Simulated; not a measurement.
# B started on an O site and O started in the widest void in spinel ZnAl2O4, 57 atoms, charge 0

Aim: let the atoms about the defect relax, then read the frontier levels and the spin by PBEsol and HSE06.

Method: density functional theory, PAW datasets, plane waves.

## Step 1: Starting point

57 atoms (8 Zn, 16 Al, 32 O, 1 B); a = 8.091 Å, b = 8.091 Å, c = 8.091 Å, α = 90.00°, β = 90.00°, γ = 90.00°. All atoms were shaken off their sites by about 0.02 Å along each axis. Defect site 1: (0.486, 0.486, 0.264). Defect site 2: (0.615, 0.367, 0.836). Starting moments add up to 1 μB.

Steps to follow: (2) PBEsol relaxation at the single k point (¼, ¼, ¼), on 8 threads of Intel Xeon 6975P-C; (3) HSE06 single point at the single k point (¼, ¼, ¼), on 8 threads of Intel Xeon 6975P-C.

## Step 2: Relaxation of the positions (PBEsol)

The input, in.yaml:

```yaml
crystal:
  lattice:
    - [8.090807, 0.000000, 0.000000]
    - [0.000000, 8.090807, 0.000000]
    - [0.000000, 0.000000, 8.090807]
  atoms:
    - { symbol: Zn, position: [0.872514, 0.377407, 0.380367] }
    - { symbol: Zn, position: [0.369639, 0.878368, 0.378459] }
    - { symbol: Zn, position: [0.377832, 0.372794, 0.876400], spin: 0.077 }
    - { symbol: Zn, position: [0.121950, 0.127691, 0.124064] }
    - { symbol: Zn, position: [0.873892, 0.873053, 0.877647] }
    - { symbol: Zn, position: [0.627594, 0.624801, 0.124667], spin: 0.077 }
    - { symbol: Zn, position: [0.624982, 0.121497, 0.622742] }
    - { symbol: Zn, position: [0.120715, 0.625066, 0.622554] }
    - { symbol: Al, position: [0.502465, 0.000905, 0.997256] }
    - { symbol: Al, position: [0.750554, 0.252293, 0.001621], spin: 0.077 }
    - { symbol: Al, position: [0.748930, 0.000446, 0.250754] }
    - { symbol: Al, position: [0.000916, 0.496341, 0.999708] }
    - { symbol: Al, position: [0.254637, 0.748478, 0.998271] }
    - { symbol: Al, position: [0.001951, 0.000286, 0.500293] }
    - { symbol: Al, position: [0.499286, 0.498559, 0.505030], spin: 0.077 }
    - { symbol: Al, position: [0.249402, 0.249816, 0.498719] }
    - { symbol: Al, position: [0.253078, 0.501439, 0.249110], spin: 0.077 }
    - { symbol: Al, position: [0.503162, 0.245506, 0.249890], spin: 0.077 }
    - { symbol: Al, position: [0.749074, 0.749724, 0.502547] }
    - { symbol: Al, position: [0.246823, 0.002329, 0.749975] }
    - { symbol: Al, position: [0.746283, 0.500492, 0.751709], spin: 0.077 }
    - { symbol: Al, position: [0.001736, 0.750016, 0.249128] }
    - { symbol: Al, position: [0.003365, 0.249228, 0.744844] }
    - { symbol: Al, position: [0.502681, 0.749258, 0.748891] }
    - { symbol: O, position: [0.513367, 0.012291, 0.237090] }
    - { symbol: O, position: [0.743417, 0.238042, 0.235275] }
    - { symbol: O, position: [0.515232, 0.236012, 0.015674], spin: 0.077 }
    - { symbol: O, position: [0.736280, 0.017268, 0.014515] }
    - { symbol: O, position: [0.012009, 0.514459, 0.235379] }
    - { symbol: O, position: [0.235070, 0.738587, 0.231370] }
    - { symbol: O, position: [0.015605, 0.739054, 0.012367] }
    - { symbol: O, position: [0.237828, 0.517711, 0.013902] }
    - { symbol: O, position: [0.013925, 0.014190, 0.737817] }
    - { symbol: O, position: [0.239074, 0.235259, 0.738434] }
    - { symbol: O, position: [0.015256, 0.238897, 0.516368] }
    - { symbol: O, position: [0.235024, 0.014029, 0.513507] }
    - { symbol: O, position: [0.263582, 0.262170, 0.266190] }
    - { symbol: O, position: [0.483681, 0.263886, 0.482468] }
    - { symbol: O, position: [0.262623, 0.487878, 0.482960] }
    - { symbol: O, position: [0.513727, 0.512833, 0.735801], spin: 0.077 }
    - { symbol: O, position: [0.740762, 0.732942, 0.738663] }
    - { symbol: O, position: [0.510844, 0.738855, 0.517490] }
    - { symbol: O, position: [0.739752, 0.507783, 0.514142] }
    - { symbol: O, position: [0.763018, 0.767903, 0.263674] }
    - { symbol: O, position: [0.981754, 0.988968, 0.266362] }
    - { symbol: O, position: [0.983986, 0.765101, 0.484827] }
    - { symbol: O, position: [0.757876, 0.983473, 0.487202] }
    - { symbol: O, position: [0.767986, 0.262799, 0.761595], spin: 0.077 }
    - { symbol: O, position: [0.983679, 0.490034, 0.765995] }
    - { symbol: O, position: [0.984092, 0.256049, 0.986414] }
    - { symbol: O, position: [0.762177, 0.488150, 0.987352], spin: 0.077 }
    - { symbol: O, position: [0.263872, 0.760615, 0.763256] }
    - { symbol: O, position: [0.489215, 0.983977, 0.768090] }
    - { symbol: O, position: [0.491220, 0.765798, 0.985596] }
    - { symbol: O, position: [0.259749, 0.983904, 0.987038] }
    - { symbol: O, position: [0.613178, 0.367385, 0.841046], spin: 0.077 }
    - { symbol: B, position: [0.485993, 0.487471, 0.268616], spin: 0.077 }
  symmetry: { detect: false }
kpoints:
  mp_grid: { grid: [1, 1, 1], shift: [0.25, 0.25, 0.25] }
hamiltonian:
  xc: pbesol
magnetization:
  spin_polarized: true
scf:
  occupations: { method: fermi_dirac, width: 0.01 }
relax:
  f_tol: 0.03
  max_steps: 80
  escape_saddle: false
  adjacent_minimum: "off"
output:
  forces: true
  eigenvalues: true
  populations: true
```

Started as:

```sh
> dft run in.yaml --threads 8 --pin off --max-ram 13300MiB --runs-dir r --events-out ev --progress --plain
```

Log:

```text
Pseudopotentials: kind: paw
Functional definition: PBEsol
  exchange = pbesol_x
  correlation = pbesol_c
Crystal: 57 atoms, lattice volume = 529.634 Å³
Basis set: ecut = 420 eV, 10395 PW (Γ), exchange–correlation on 120×120×120 points (8 copies of the dense FFT grid, shifted against one another)
Bands: 228, of which v1, the nominal top of the filled ones, is band 170 counted from 1 (169 counted from 0)
Symmetry: 1 space group operations
k-points: 1
Non-local potential: Zn, projectors of the file, l = 0: 2, l = 1: 2, l = 2: 3, l = 3: 1
Non-local potential: Al, projectors of the file, l = 0: 2, l = 1: 2, l = 2: 1
Non-local potential: O, projectors of the file, l = 0: 2, l = 1: 2, l = 2: 1
Non-local potential: B, projectors of the file, l = 0: 2, l = 1: 2, l = 2: 1
PAW form: soft (Blöchl's): semilocal exchange-correlation on the pseudo side does not see the compensation charge
PAW frozen core: Zn, regenerated for the run's functional, and the local potential with it (the file was generated under x = pbe(κ = 0.804, μ = 0.2195149727645171), c = pbe(β = 0.06672455060314922))
PAW frozen core: Al, regenerated for the run's functional, and the local potential with it (the file was generated under x = pbe(κ = 0.804, μ = 0.2195149727645171), c = pbe(β = 0.06672455060314922))
PAW frozen core: O, regenerated for the run's functional, and the local potential with it (the file was generated under x = pbe(κ = 0.804, μ = 0.2195149727645171), c = pbe(β = 0.06672455060314922))
PAW frozen core: B, regenerated for the run's functional, and the local potential with it (the file was generated under x = pbe(κ = 0.804, μ = 0.2195149727645171), c = pbe(β = 0.06672455060314922))
PAW one-centre angular grid: Zn, 590 points (default); XC on 64 Gauss nodes
PAW one-centre angular grid: Al, 110 points (default); XC on 64 Gauss nodes
PAW one-centre angular grid: O, 110 points (default); XC on 64 Gauss nodes
PAW one-centre angular grid: B, 110 points (default); XC on 64 Gauss nodes
Initial density: superposition of atomic densities (chi_scale 0.1, normalization cell, long waves kept (reshape's long-wave potential 0.52 eV rms))
Starting moments: Σ|m| = 1.001 μB on 13 of 57 sites
Initial wavefunctions: pseudopotential atomic-orbital guess
Functional: x = pbesol(κ = 0.804, μ = 0.12345679012345678), c = pbesol(β = 0.046)
SCF iter   1: F=—  HF=-52820.770612 eV  |F-HF|=—  |Δ(HF+E_count)|=         —  Δρ=7.12e-2 (↑6.62e-2 ↓7.12e-2)  dr2=1.53e2  dr2_m=4.67e-1  M=0.993 μB ∫|m|=1.034 μB  β_m=0.30  ethr=3.10e-3  ⟨swp⟩=6.0  Hψ=1948  notcnv=0  defer=68
preconditioner: auto → Resta (q_TF=auto, 2.533 Å⁻¹)  ε∞=4.1  [insulator: Δε(μ)=0.113 eV  Ē_g=16.849 eV  σ=0.010 eV  W_gap=0.99  n_scr=146 (ndim 8)  ℏωp=29.7 eV  f_vac=0.000  D(μ)=0.69/eV (n_scr^D=0)  ε∞_Penn≈4.1]
spin=Collinear: Resta preconditioning applied to the charge; magnetization (m = ρ↑ − ρ↓) channel mixes plain (no charge-response kernel on spin).
SCF iter   2: F=—  HF=-52794.422218 eV  |F-HF|=—  |Δ(HF+E_count)|=    2.63e1  Δρ=4.05e-2 (↑3.71e-2 ↓4.05e-2)  dr2=2.48e1  dr2_m=1.99e-1  M=0.869 μB ∫|m|=0.927 μB  β_m=0.30  ethr=3.10e-3  ⟨swp⟩=4.0  Hψ=904  notcnv=0  defer=98
SCF iter   3: F=—  HF=-52789.383088 eV  |F-HF|=—  |Δ(HF+E_count)|=    5.04e0  Δρ=2.62e-2 (↑2.62e-2 ↓2.51e-2)  dr2=8.71e0  dr2_m=6.49e-1  M=2.846 μB ∫|m|=2.864 μB  β_m=0.30  ethr=3.10e-3  ⟨swp⟩=3.0  Hψ=904  notcnv=0  defer=96
SCF iter   4: F=—  HF=-52787.115785 eV  |F-HF|=—  |Δ(HF+E_count)|=    2.27e0  Δρ=2.27e-2 (↑1.48e-2 ↓2.27e-2)  dr2=9.86e0  dr2_m=3.87e-1  M=2.629 μB ∫|m|=2.644 μB  β_m=0.30  ethr=2.57e-3  ⟨swp⟩=3.0  Hψ=889  notcnv=0  defer=96
SCF iter   5: F=—  HF=-52787.009845 eV  |F-HF|=—  |Δ(HF+E_count)|=   1.06e-1  Δρ=1.34e-2 (↑9.12e-3 ↓1.34e-2)  dr2=1.71e0  dr2_m=2.76e-1  M=3.000 μB ∫|m|=3.025 μB  β_m=0.30  ethr=2.57e-3  ⟨swp⟩=2.0  Hψ=552  notcnv=0  defer=98
SCF iter   6: F=—  HF=-52787.126881 eV  |F-HF|=—  |Δ(HF+E_count)|=   1.17e-1  Δρ=9.52e-3 (↑5.22e-3 ↓9.52e-3)  dr2=6.37e-1  dr2_m=1.85e-1  M=3.000 μB ∫|m|=3.036 μB  β_m=0.30  ethr=5.06e-4  ⟨swp⟩=3.0  Hψ=765  notcnv=0  defer=103
SCF iter   7: F=—  HF=-52787.223600 eV  |F-HF|=—  |Δ(HF+E_count)|=   9.67e-2  Δρ=6.97e-3 (↑4.15e-3 ↓6.97e-3)  dr2=2.79e-1  dr2_m=1.14e-1  M=3.000 μB ∫|m|=3.046 μB  β_m=0.30  ethr=1.88e-4  ⟨swp⟩=2.0  Hψ=371  notcnv=0  defer=103
SCF iter   8: F=—  HF=-52787.247800 eV  |F-HF|=—  |Δ(HF+E_count)|=   2.42e-2  Δρ=4.86e-3 (↑3.25e-3 ↓4.86e-3)  dr2=9.44e-2  dr2_m=6.76e-2  M=3.000 μB ∫|m|=3.052 μB  β_m=0.30  ethr=8.24e-5  ⟨swp⟩=2.0  Hψ=455  notcnv=0  defer=103
Mixer restart at iter 8: flushing history
spin-set hold released at iteration 8 (site moments contracting): the magnetisation degrees of freedom join the quasi-Newton model from the next iteration; the mixer history was flushed
SCF iter   9: F=—  HF=-52787.270266 eV  |F-HF|=—  |Δ(HF+E_count)|=   2.25e-2  Δρ=3.38e-3 (↑2.65e-3 ↓3.38e-3)  dr2=3.53e-2  dr2_m=3.82e-2  M=3.000 μB ∫|m|=3.058 μB  β_m=0.62  ethr=2.79e-5  ⟨swp⟩=2.5  Hψ=638  notcnv=0  defer=104
SCF iter  10: F=—  HF=-52787.307832 eV  |F-HF|=—  |Δ(HF+E_count)|=   3.76e-2  Δρ=8.03e-4 (↑5.92e-4 ↓8.03e-4)  dr2=6.06e-3  dr2_m=1.31e-3  M=3.000 μB ∫|m|=3.079 μB  β_m=0.61  ethr=1.04e-5  ⟨swp⟩=3.0  Hψ=716  notcnv=0  defer=104
SCF iter  11: F=—  HF=-52787.307441 eV  |F-HF|=—  |Δ(HF+E_count)|=   3.91e-4  Δρ=2.57e-4 (↑2.03e-4 ↓2.57e-4)  dr2=6.57e-4  dr2_m=9.09e-5  M=3.000 μB ∫|m|=3.088 μB  β_m=0.66  ethr=1.79e-6  ⟨swp⟩=2.5  Hψ=788  notcnv=0  defer=104
SCF iter  12: F=—  HF=-52787.307420 eV  |F-HF|=—  |Δ(HF+E_count)|=   2.12e-5  Δρ=2.18e-4 (↑2.18e-4 ↓9.32e-5)  dr2=2.73e-4  dr2_m=5.35e-5  M=3.000 μB ∫|m|=3.094 μB  β_m=0.69  ethr=1.94e-7  ⟨swp⟩=2.0  Hψ=696  notcnv=0  defer=104
SCF iter  13: F=—  HF=-52787.307459 eV  |F-HF|=—  |Δ(HF+E_count)|=   3.88e-5  Δρ=2.33e-4 (↑7.84e-5 ↓2.33e-4)  dr2=3.00e-4  dr2_m=5.79e-5  M=3.000 μB ∫|m|=3.102 μB  β_m=0.62  ethr=8.05e-8  ⟨swp⟩=2.0  Hψ=691  notcnv=0  defer=104
SCF iter  14: F=—  HF=-52787.307451 eV  |F-HF|=—  |Δ(HF+E_count)|=   7.65e-6  Δρ=1.26e-4 (↑1.26e-4 ↓1.06e-4)  dr2=6.42e-6  dr2_m=6.37e-5  M=3.000 μB ∫|m|=3.108 μB  β_m=0.81  ethr=6.64e-9  ⟨swp⟩=14.0  Hψ=3194  notcnv=0
SCF iter  15: F=—  HF=-52787.307503 eV  |F-HF|=—  |Δ(HF+E_count)|=   5.18e-5  Δρ=1.31e-4 (↑1.18e-4 ↓1.31e-4)  dr2=4.05e-6  dr2_m=7.40e-5  M=3.000 μB ∫|m|=3.116 μB  β_m=0.90  ethr=1.89e-9  ⟨swp⟩=5.5  Hψ=1450  notcnv=0
SCF iter  16: F=—  HF=-52787.307564 eV  |F-HF|=—  |Δ(HF+E_count)|=   6.08e-5  Δρ=1.38e-4 (↑1.29e-4 ↓1.38e-4)  dr2=1.05e-6  dr2_m=8.60e-5  M=3.000 μB ∫|m|=3.125 μB  β_m=0.43  ethr=1.19e-9  ⟨swp⟩=5.5  Hψ=1450  notcnv=0
SCF iter  17: F=-52787.307742 eV  HF=-52787.307687 eV  |F-HF|=5.53e-5  |Δ(HF+E_count)|=   1.23e-4  Δρ=1.52e-4 (↑1.49e-4 ↓1.52e-4)  dr2=8.60e-7  dr2_m=1.10e-4  M=3.000 μB ∫|m|=3.141 μB  β_m=0.51  ethr=3.09e-10  ⟨swp⟩=6.0  Hψ=1837  notcnv=0
SCF iter  18: F=-52787.307996 eV  HF=-52787.307919 eV  |F-HF|=7.63e-5  |Δ(HF+E_count)|=   2.32e-4  Δρ=1.79e-4 (↑1.76e-4 ↓1.79e-4)  dr2=1.91e-6  dr2_m=1.52e-4  M=3.000 μB ∫|m|=3.168 μB  β_m=0.70  ethr=2.54e-10  ⟨swp⟩=6.0  Hψ=1840  notcnv=0
SCF iter  19: F=-52787.308601 eV  HF=-52787.308484 eV  |F-HF|=1.17e-4  |Δ(HF+E_count)|=   5.65e-4  Δρ=2.25e-4 (↑2.23e-4 ↓2.25e-4)  dr2=7.15e-6  dr2_m=2.37e-4  M=3.000 μB ∫|m|=3.222 μB  β_m=0.87  ethr=2.54e-10  ⟨swp⟩=8.0  Hψ=2019  notcnv=0
SCF iter  20: F=-52787.310001 eV  HF=-52787.309869 eV  |F-HF|=1.32e-4  |Δ(HF+E_count)|=   1.38e-3  Δρ=2.91e-4 (↑2.91e-4 ↓2.89e-4)  dr2=7.35e-5  dr2_m=3.47e-4  M=3.000 μB ∫|m|=3.327 μB  β_m=1.00  ethr=2.54e-10  ⟨swp⟩=8.0  Hψ=2156  notcnv=0
at 6 of the mixer's solves, the last at iteration 21, it left a direction of its history that read negative out of its fit and stepped the other way along it
[... from here the SCF cycle lines were not kept, up to the last twenty ...]
relax step   1: F+E_penalty+E_count = -52787.31180644 eV  Δ(F+E_penalty+E_count) = +0.000e0 eV  max|allowed force component| = 6.167e0 eV/Å  Δτ_max = 0.0000 Å  (30 SCF iters, dr2 threshold 2.25e-5 eV, accepted)
[... from here on, the SCF cycles and remarks between the steps are left out ...]
relax step   2: F+E_penalty+E_count = -52791.58447396 eV  Δ(F+E_penalty+E_count) = -4.273e0 eV  max|allowed force component| = 3.698e0 eV/Å  Δτ_max = 0.1688 Å  (10 SCF iters, dr2 threshold 1.00e-4 eV, accepted)
relax step   3: F+E_penalty+E_count = -52793.45734424 eV  Δ(F+E_penalty+E_count) = -1.873e0 eV  max|allowed force component| = 2.289e0 eV/Å  Δτ_max = 0.1966 Å  (7 SCF iters, dr2 threshold 1.00e-4 eV, accepted)
relax step   4: F+E_penalty+E_count = -52794.40884427 eV  Δ(F+E_penalty+E_count) = -9.515e-1 eV  max|allowed force component| = 1.338e0 eV/Å  Δτ_max = 0.2000 Å  (7 SCF iters, dr2 threshold 1.00e-4 eV, accepted)
relax step   5: F+E_penalty+E_count = -52794.82871764 eV  Δ(F+E_penalty+E_count) = -4.199e-1 eV  max|allowed force component| = 3.997e-1 eV/Å  Δτ_max = 0.2000 Å  (6 SCF iters, dr2 threshold 1.00e-4 eV, accepted)
relax step   6: F+E_penalty+E_count = -52795.03579397 eV  Δ(F+E_penalty+E_count) = -2.071e-1 eV  max|allowed force component| = 1.671e0 eV/Å  Δτ_max = 0.2000 Å  (7 SCF iters, dr2 threshold 1.42e-5 eV, accepted)
relax step   7: F+E_penalty+E_count = -52795.27017095 eV  Δ(F+E_penalty+E_count) = -2.344e-1 eV  max|allowed force component| = 1.371e0 eV/Å  Δτ_max = 0.1998 Å  (6 SCF iters, dr2 threshold 1.00e-4 eV, accepted)
relax step   8: F+E_penalty+E_count = -52795.48780332 eV  Δ(F+E_penalty+E_count) = -2.176e-1 eV  max|allowed force component| = 6.562e-1 eV/Å  Δτ_max = 0.2000 Å  (6 SCF iters, dr2 threshold 1.00e-4 eV, accepted)
relax step   9: F+E_penalty+E_count = -52795.51942335 eV  Δ(F+E_penalty+E_count) = -3.162e-2 eV  max|allowed force component| = 2.368e-1 eV/Å  Δτ_max = 0.0592 Å  (6 SCF iters, dr2 threshold 9.87e-5 eV, accepted)
relax step  10: F+E_penalty+E_count = -52795.54634144 eV  Δ(F+E_penalty+E_count) = -2.692e-2 eV  max|allowed force component| = 1.557e-1 eV/Å  Δτ_max = 0.1593 Å  (7 SCF iters, dr2 threshold 7.30e-6 eV, accepted)
relax step  11: F+E_penalty+E_count = -52795.51295811 eV  Δ(F+E_penalty+E_count) = +3.338e-2 eV  max|allowed force component| = 8.546e-1 eV/Å  Δτ_max = 0.0886 Å  (8 SCF iters, dr2 threshold 3.16e-6 eV, rejected (line search))
relax step  12: F+E_penalty+E_count = -52795.55905552 eV  Δ(F+E_penalty+E_count) = -1.271e-2 eV  max|allowed force component| = 2.762e-2 eV/Å  Δτ_max = 0.0443 Å  (9 SCF iters, accepted)
SCF converged after 9 iterations
Magnetization: 3.0000 μB (171.0000 up, 168.0000 down)
Absolute magnetization: 3.0585 μB (∫|ρ↑−ρ↓|, with the PAW one-centre terms)
Spin contamination: 0.0054 ħ² per cell (⟨S²⟩ above its minimum at these occupations)
Per-site moments (μB) at R_I (Å): [(0.001000653237677734, 0.7983596236484914), (0.0006216191523293523, 0.7915915047951331), (0.0020077600027110683, 0.7828049141541016), (0.0027848418346554716, 0.7924280912617017), (0.00045902872203220177, 0.7964770888366565), (0.0933741665623609, 0.7897663934768379), (0.0024308026720383496, 0.7974052320268229), (0.0026126408700384595, 0.7991298820231045), (0.00159 [...]
Free energy (F): -52795.559056 eV
Harris-Foulkes:  -52795.559056 eV  (|F-HF|=3.62e-9)
Internal energy: -52795.559056 eV  (E = F + TS)
E sigma→0 (E₀):  -52795.559056 eV
Fermi energy:    10.089103 eV
--- Per-component energies (eV) ---
  E_band       = 578.778777
  E_kinetic    = 7225.526766
  E_local      = -24850.726939  (includes V_loc(G=0)·N_el)
  E_nonlocal   = 6675.905552
  E_hartree    = 9971.964618
  E_xc         = -4122.122026
  E_vxc        = -3975.282915  (∫ρ·V_xc dr)
  E_paw        = -26600.587160  (= ΣΔE_a)
  E_vpaw       = -4440.653901  (= ΣTr[D̂ρ^β])
  E_aug_tail   = 0.077019  (compensation charges beyond the density's cutoff)
  E_ewald      = -21103.425873
  E_core_change = 7.828988  (= ΣΔE_core)
  E_smearing   = -0.000000  (= −TS)
  E_closure    = 0.000000  (closes the sum)
  Σ components = -52795.559056   (vs F -52795.559056, Δ=0.00e0)
--- Forces (eV/Å), atoms counted from 1 ---
  atom   1  Zn    -0.00076427     0.00131501    -0.00446661
  atom   2  Zn    -0.00671757    -0.00246545     0.00036296
  atom   3  Zn     0.02560511     0.01694123    -0.00479428
  atom   4  Zn    -0.01309827    -0.01105460     0.01329700
[... 1 atom left out ...]
  atom   6  Zn     0.00374161     0.01759794    -0.00949476
  atom   7  Zn    -0.02095227     0.01530123     0.00958823
[... 1 atom left out ...]
  atom   9  Al     0.00452370    -0.01880597    -0.00829701
  atom  10  Al    -0.00497823     0.00327004     0.00412406
[... 4 atoms left out ...]
  atom  15  Al    -0.01685691     0.01161941     0.00933783
  atom  16  Al     0.00788126     0.00384141    -0.02000309
[... 1 atom left out ...]
  atom  18  Al     0.01043425     0.00066731     0.00836621
[... 4 atoms left out ...]
  atom  23  Al    -0.02095182     0.01732248     0.00352307
[... 2 atoms left out ...]
  atom  26  O     -0.00145257    -0.00705825    -0.00769098
  atom  27  O     -0.00263703     0.01078052    -0.00018114
[... 23 atoms left out ...]
  atom  51  O     -0.00510960    -0.00450193     0.00926227
[... 4 atoms left out ...]
  atom  56  O     -0.00446493     0.02761950     0.02009001
  atom  57  B     -0.01709307    -0.00080526    -0.00127829
  max |Σ_I F_I| component: 3.25e-5 eV/Å
--- Band table (eV) ---
  k-point 0 ↑: bands = [... 157 lower levels ..., "6.9529", "6.9763", "6.9994", "7.0450", "7.1039", "7.1493", "7.1746", "7.3198", "7.3853", "7.7998", "8.0183", "9.2525", "9.5441", "9.6525", "12.7273", "13.2625", "13.8429", "14.0255", "14.1169", "14.5716", "14.6712", "14.8016", "14.9286", "15.5938", ... 47 higher levels ...]
[... 1 line left out ...]
--- Relaxed structure (12 steps of the walk, 11 accepted, 0 SCFs on fresh bases) ---
  F+E_penalty+E_count = -52795.55905552 eV   max|allowed force component| = 2.762e-2 eV/Å
  atoms:
    - { symbol: Zn, position: [0.8704977743846722, 0.37488329605347936, 0.37987623330862264] }
    - { symbol: Zn, position: [0.37118451438285277, 0.8718625223137819, 0.3736620924242297] }
    - { symbol: Zn, position: [0.35825014856461945, 0.3457820254256824, 0.910773915170226] }
[... 2 atoms left out ...]
    - { symbol: Zn, position: [0.6491985422367902, 0.6426580023558194, 0.10065321337219736] }
[... 3 atoms left out ...]
    - { symbol: Al, position: [0.7582444626812553, 0.24354850889175306, 0.005866109359369894] }
[... 7 atoms left out ...]
    - { symbol: Al, position: [0.5037910643018881, 0.23378717461103699, 0.2562919658193027] }
[... 7 atoms left out ...]
    - { symbol: O, position: [0.7435775085975906, 0.22683591585316978, 0.24132822806720272] }
    - { symbol: O, position: [0.5222589740688407, 0.22063297052699035, 0.024039484941105714] }
[... 23 atoms left out ...]
    - { symbol: O, position: [0.7804828653244392, 0.4802687488416861, 0.9893370901741738] }
[... 4 atoms left out ...]
    - { symbol: O, position: [0.55102208152911, 0.4316476657471093, 0.7919928826615006] }
    - { symbol: B, position: [0.5049911981229784, 0.4996897973552288, 0.2356678232326071] }
--- Löwdin populations: 57 sites ---
  site symbol       q [e]    m [muB]
     0     Zn     10.4847     0.0006
     1     Zn     10.4799     0.0004
     2     Zn     10.4572     0.0009
[... 2 atoms left out ...]
     5     Zn     10.4587     0.0638
[... 3 atoms left out ...]
     9     Al      1.7954    -0.0014
[... 7 atoms left out ...]
    17     Al      1.8862     0.0705
[... 7 atoms left out ...]
    25      O      6.8755     0.0375
    26      O      6.8728     0.0389
[... 23 atoms left out ...]
    50      O      6.8703     0.0550
[... 4 atoms left out ...]
    55      O      6.5125     0.0027
    56      B      3.8701     2.0610
  spilling = 0.008255 (of n_electrons = 339.000000)
```

Wall time 54 s (8 threads of Intel Xeon 6975P-C, shared host); peak memory 1.7 GiB.

Step by step:

```tsv
accepted step	energy change (eV)	largest force component (eV/Å)	SCF cycles
1	0.000	6.167	30
2	-4.273	3.698	10
3	-6.146	2.289	7
4	-7.097	1.338	7
5	-7.517	0.400	6
6	-7.724	1.671	7
7	-7.958	1.371	6
8	-8.176	0.656	6
9	-8.208	0.237	6
10	-8.235	0.156	7
11	-8.247	0.028	9
```

Largest shifts, less the median shift:

```tsv
atom	shift (Å)	dx	dy	dz
O56	0.852	-0.518	0.535	-0.413
O40	0.694	-0.601	0.278	-0.207
Zn3	0.374	-0.173	-0.203	0.262
B57	0.335	0.139	0.114	-0.283
Zn6	0.309	0.160	0.160	-0.210
Al24	0.168	-0.057	0.148	-0.056
Al21	0.156	0.146	-0.054	0.006
O52	0.146	-0.058	0.134	-0.014
```

Distances from the placed atom B57:

```tsv
atom	before (Å)	after (Å)	own shift (Å)
Zn6	1.976	1.973	0.299
Al15	1.918	2.099	0.102
Al17	1.894	2.156	0.118
Al18	1.968	2.158	0.108
O37	2.562	2.749	0.036
O38	2.503	2.795	0.051
O39	2.505	2.813	0.080
O27	2.895	2.837	0.153
```

At the single k point (¼, ¼, ¼) the filled levels end at 9.652 eV and the empty ones begin at 10.526 eV, a spacing of 0.87 eV.

Where the spin sits (Löwdin, μB): B57 +2.06, Al15 +0.07, Al18 +0.07, Al17 +0.07, Zn6 +0.06, O38 +0.06.

[end of part 1 of 2]
